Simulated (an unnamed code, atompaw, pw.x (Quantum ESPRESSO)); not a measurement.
pw.x on bcc Ta: one setting changed

Potential: PAW, atompaw 4.2.0.5, PBE; core [Kr] 4d10 4f14, reference 5s2 5p6 5d3.5 6s1.5 6p0; waves: 5s (bound): rc 1.52 bohr; 6s (bound): rc 2.46 bohr; 5p (bound): rc 1.32 bohr; 6p (bound, empty): rc 2.46 bohr; 5d (bound): rc 2.46 bohr; 5d channel at 2.5 Ry: rc 2.46 bohr; local part: bessel scheme, radius 1.92 bohr; core correction: smooth core density matched at 2.38 bohr; augmentation: sinc compensation charge, radius 2.14 bohr; PAW radius 2.46 bohr; waves and projectors: custom polynom vanderbiltortho.

The reference run (k-mesh 14³, cutoffs 85/850 Ry, Fermi–Dirac 0.01 Ry, mixing_beta 0.4, conv_thr 1e-9, no spin) gives -0.02 GPa at 18.192 Å³/atom, where all-electron LAPW gives 1.22 GPa. This run, with its own iteration cap, changes conv_thr to 1.0, a wrong or extreme entry chosen on purpose.

```
&control
  calculation='scf', prefix='x', pseudo_dir='./', outdir='./tmp', tstress=.true., disk_io='none'
/
&system
  ibrav=0, nat=1, ntyp=1, ecutwfc=85, ecutrho=850, nbnd=14,
  occupations='smearing', smearing='fd', degauss=0.01
/
&electrons
  conv_thr=1, mixing_beta=0.4, electron_maxstep=70
/
ATOMIC_SPECIES
Ta 1.0 Ta.UPF
CELL_PARAMETERS angstrom
  -1.65681297 1.65681297 1.65681297
  1.65681297 -1.65681297 1.65681297
  1.65681297 1.65681297 -1.65681297
ATOMIC_POSITIONS crystal
Ta 0.0000 0.0000 0.0000
K_POINTS automatic
14 14 14 0 0 0
```

```bash
pw.x < Ta.scf.in > Ta.scf.out
```

Q: How does the run end?

A: It converges in 1 iterations; the free energy moves by +175.2 meV/atom and the pressure by -250.36 GPa. The result is not a property of the crystal.

```
Message from routine setup:
     using ibrav=0 with symmetry is DISCOURAGED, use correct ibrav instead
     lattice parameter (alat)  =       5.4229  a.u.
     unit-cell volume          =     122.7657 (a.u.)^3
     number of electrons       =        13.00
     number of Kohn-Sham states=           14
     kinetic-energy cutoff     =      85.0000  Ry
     charge density cutoff     =     850.0000  Ry
     scf convergence threshold =      1.0E+00
     Exchange-correlation= SLA PW PBX PBC
     number of k points=   104  Fermi-Dirac smearing, width (Ry)=  0.0100
     iteration #  1     ecut=    85.00 Ry     beta= 0.40
     the Fermi energy is    18.1160 ev
!    total energy              =    -727.14280736 Ry
     estimated scf accuracy    <       0.05496010 Ry
     smearing contrib. (-TS)   =      -0.00538731 Ry
     The total energy is F=E-TS. E is the sum of the following terms:
     one-electron contribution =     -11.76867294 Ry
     hartree contribution      =      16.71274312 Ry
     xc contribution           =     -14.20885483 Ry
     ewald contribution        =     -98.21872040 Ry
     one-center paw contrib.   =    -619.65391501 Ry
     convergence has been achieved in   1 iterations
          total   stress  (Ry/bohr**3)                   (kbar)     P=    -2503.85
     Message from routine punch:
     Nothing written, as per user request (disk_io='none')
```

The run took about 7.5 s on one core of a shared host (Intel(R) Xeon(R) 6975P-C, 192 threads, 378 GiB, load 48).

The version of Quantum ESPRESSO was 7.5.
